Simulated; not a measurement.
Screening candidate structures of Rb₃Zn₂

Method: DFT PBE, scalar-relativistic, plane waves, PAW. The screen uses 420 eV, coarse Γ-centred meshes (up to 0.6 Å⁻¹ on the start cell), Gaussian smearing of 0.2 eV, tolerances of 0.08 eV/Å and 0.8 GPa and 16 steps at most, with the symmetry of each start kept. No spin polarisation. Energies are free energies per atom, good to about 0.1 eV/atom between metallic cells, end volumes are rough, and groups of ends are read at 0.1 Å.

The candidates are structure types from databases with the species swapped and random cells on Wyckoff sites, with guessed sizes.

```
 #                made from                 sites  V start (Å³/atom)
 1       Br2Cl3 cell (R-3m)          Rb 9d; Zn 6c               42.0
 2    random sites (P6/mmm)          Rb 3f; Zn 2e               33.1
 3     random sites (P-62m)      Rb 3g; Zn 1a, 1b               35.4
 4    random sites (P6/mmm)      Rb 2c, 1a; Zn 2d               36.9
 5     random sites (Fd-3m)    Rb 16c, 8b; Zn 16d               33.6
 6      random sites (R-3m)      Rb 9d; Zn 3b, 3a               34.5
 7    random sites (I4/mmm)      Rb 4d, 2a; Zn 4c               35.6
 8      random sites (P3m1)      Rb 3d; Zn 1a, 1a               35.3
 9     random sites (Pm-3m)      Rb 3d; Zn 1b, 1a               30.8
10      Er2Se3 cell (P-4m2)      Rb 2g, 1b; Zn 2g               29.0
11    random sites (I4/mmm)      Rb 4d, 2a; Zn 4e               38.9
12       random sites (R3m)      Rb 9b; Zn 3a, 3a               31.3
13      Mg2Sb3 cell (P-3m1)      Rb 2d, 1a; Zn 2d               36.3
14    random sites (P4/mmm)      Rb 2h, 1b; Zn 2e               31.2
15         Ni3S2 cell (R32)          Rb 9e; Zn 6c               26.7
16    random sites (I4/mmm)      Rb 4e, 2b; Zn 4c               36.3
17      random sites (P6mm)          Rb 3c; Zn 2b               37.3
18  random sites (P6_3/mmc)  Rb 4f, 2c; Zn 2a, 2b               38.6
19        random sites (R3)      Rb 9b; Zn 3a, 3a               32.0
20      Zn3As2 cell (Pn-3m)          Rb 6d; Zn 4b               33.7
21    random sites (P6/mmm)  Rb 4h, 2d; Zn 3f, 1b               35.8
22    random sites (P6/mmm)      Rb 2c, 1b; Zn 2e               38.8
23        Al2S3 cell (R-3c)        Rb 18e; Zn 12c               26.5
24     random sites (P-3m1)          Rb 3e; Zn 2d               37.3
```

Question: What does the screen give?

Answer: The lowest end has space group R-3c (No. 167) and 54.1 Å³/atom; only candidate 23 reaches it. The lowest start before relaxing, candidate 18, ends close behind. 8 other ends lie within 0.1 eV/atom of it, so the top isn't resolved yet.

```csv
#,E start (eV/atom),E end (eV/atom),end group,V end (Å³/atom),finished,same end as
23,1.24,0.00,R-3c,54.1,yes,-
11,0.34,0.03,I4/mmm,50.3,yes,-
18,0.24,0.03,P6_3/mmc,47.1,yes,-
12,1.63,0.04,R-3m,51.7,yes,-
13,0.38,0.05,P-3m1,50.2,yes,-
19,0.88,0.05,R32,47.4,yes,-
3,2.04,0.07,P6/mmm,52.4,yes,-
10,0.66,0.07,P-4m2,54.4,yes,-
8,0.98,0.08,P6/mmm,50.5,yes,3
2,2.01,0.08,P6/mmm,50.4,yes,3
22,0.80,0.10,P6/mmm,70.2,yes,-
15,1.24,0.11,R32,60.1,yes,-
1,1.60,0.13,R-3m,83.4,yes,-
16,0.51,0.13,I4/mmm,59.4,yes,-
20,0.76,0.17,Pn-3m,66.7,yes,-
9,0.96,0.17,Pm-3m,63.4,yes,-
6,0.70,0.18,R-3m,66.9,yes,-
24,1.05,0.19,P6/mmm,77.3,yes,-
17,0.78,0.19,P6/mmm,76.0,yes,24
14,2.19,0.20,P4/mmm,76.3,yes,-
21,0.97,0.21,P6/mmm,54.8,yes,-
7,1.02,0.22,I4/mmm,74.5,yes,-
5,1.11,0.30,Fd-3m,76.0,yes,-
4,0.73,0.31,P6/mmm,80.0,yes,-
```

Energies count from the lowest end; groups are read at 0.1 Å. Ends are matched loosely, so a merged end can be a slightly distorted copy, and ends listed apart can be strained forms of one structure.

The runs shown took about 27 CPU minutes on Arm Neoverse V1, a shared host. Some types were kept out of the candidates beforehand, so the set may lack a known form.
